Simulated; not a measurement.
# NaFeO2-type RbAcSe2

The computed numbers are results of r²SCAN, scalar-relativistic (no spin polarisation) in a plane-wave PAW code at 600 eV, Γ-centred 6×6×6 mesh, 0.05 eV Gaussian smearing; PAW files: the program's generated set soft_2.

Space group R-3m:H (No. 166). a = 4.607 Å, b = 4.607 Å, c = 23.979 Å, α = 90.00°, β = 90.00°, γ = 120.00°
```json
{"atom": "Rb", "site": "3b", "symmetry": "-3m", "x": "0.6667", "y": "0.3333", "z": "0.8333"}
{"atom": "Ac", "site": "3a", "symmetry": "-3m", "x": "0.0000", "y": "0.0000", "z": "0.0000"}
{"atom": "Se", "site": "6c", "symmetry": "3m", "x": "0.3333", "y": "0.6667", "z": "0.9304"}
```

The structure was built from a prototype; whether the compound forms in it isn't claimed.

Cell and atoms are those of this level's equilibrium.

The run used a cell of 4 atoms; the mesh refers to it.

- Volume: 36.74 Å³/atom
- Band gap: 2.91 eV
- Smallest direct gap: 3.11 eV
- Bader charges: Rb 0.80; Ac 2.02; Se -1.41 e
- f electrons (orthogonalised atomic orbitals): Ac 0.47
- Formation energy from the elements (0 K, uncorrected): -2.10 eV/atom
- Bulk modulus (Birch–Murnaghan): 31 GPa
- Pressure derivative B0′: 4.8
- Shear modulus (Hill): 18.6 GPa
- Young's modulus: 47 GPa
- Poisson's ratio: 0.25
- Elastically stable: yes

Shannon's ionic radii give a check on the bond lengths: Rb⁺ with 6 neighbours 1.52 Å + Se²⁻ 1.98 Å = 3.50 Å against a computed mean of 3.53 Å; Ac³⁺ with 6 neighbours 1.12 Å + Se²⁻ 1.98 Å = 3.10 Å against a computed mean of 3.14 Å. Sums and bonds agree within 3 %, so ion sizes set the bond lengths.

Within 0.6 eV of the edges the projected states are 88 % Se 4p at the top of the valence band and 79 % Ac 6d at the bottom of the conduction band. The lowest excitation takes an electron from Se back to Ac, as in ionic insulators.

Semilocal functionals underestimate band gaps, commonly by a third or more. Scalar-relativistic only: spin–orbit splittings of the heavy atoms' levels are missing.

Wall-clock times with 4 atoms in the input, where recorded: r2SCAN single point, 66 s; r2SCAN fixed-volume relaxation (5 runs), 72 to 83 s each; r2SCAN elastic-constant run, 14 min. They ran on 4 threads (processor not recorded). The times give a sense of scale, and aren't a controlled comparison. The program was a development build.
